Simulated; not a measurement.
# Ionic part of the dielectric constant of HgS, mode by mode

Method: DFT PBE, scalar-relativistic, plane waves, PAW. Cutoff 420 eV, 6×6×6 k-points (Γ-centred), fixed occupations. No spin polarisation. Phonons by linear response, acoustic sum rule imposed.

Space group I-4 (No. 82), tetragonal, a = 8.688 Å, c = 6.816 Å. Hg is surrounded by 2 S at 2.38 Å; S has 2 Hg at 2.38 Å.

The structure comes from a generated guess, relaxed at this level; another structure or a mixture of phases may lie lower. Spin–orbit coupling is left out, which matters for heavy elements. Modes under 40 cm⁻¹ are poorly fixed. No dispersion correction is applied, so modes and constants that involve weak contacts between layers, chains or molecules come out too soft.

The primitive cell has V = 257.23 Å³ and ε∞,xx = 5.516. Each polar mode adds Δε = (4.92064×10⁷/V)·S/ν² along x, with S its oscillator strength in e²/amu, ν in cm⁻¹ and V in Å³.

Problem. From these modes, find each Δε and ε0,xx.
```json
{"ν (cm⁻¹)": "27.65", "S_xx (e²/amu)": "0.00132"}
{"ν (cm⁻¹)": "76.15", "S_xx (e²/amu)": "0.01003"}
{"ν (cm⁻¹)": "117.99", "S_xx (e²/amu)": "0.00131"}
{"ν (cm⁻¹)": "291.65", "S_xx (e²/amu)": "0.01785"}
{"ν (cm⁻¹)": "322.89", "S_xx (e²/amu)": "0.3921"}
```

Solution.
```json
{"ν (cm⁻¹)": "27.65", "Δε": "0.33"}
{"ν (cm⁻¹)": "76.15", "Δε": "0.33"}
{"ν (cm⁻¹)": "117.99", "Δε": "0.02"}
{"ν (cm⁻¹)": "291.65", "Δε": "0.04"}
{"ν (cm⁻¹)": "322.89", "Δε": "0.72"}
```

The sum is 1.44, so ε0,xx = 6.96; the run's tensor has 6.96.

Problem. Where do the longitudinal modes lie for a wave vector along x?

Solution. At 28.33, 78.12, 118.17, 292.26, 343.76 cm⁻¹. The Lyddane–Sachs–Teller product Π(ν_LO/ν_TO)² = 1.26 agrees with ε0/ε∞ = 1.26.

Cost: the PBE phonon run behind this took 14 min of wall time on 4 threads of Arm Neoverse V1, with a peak memory of 5.8 GiB. The command was `dft run input.yaml --threads 4 --pin off --max-ram 8192MiB --backend cpu --events-out ev --progress --plain --runs-dir out`. The host was shared, and the program was a development build.
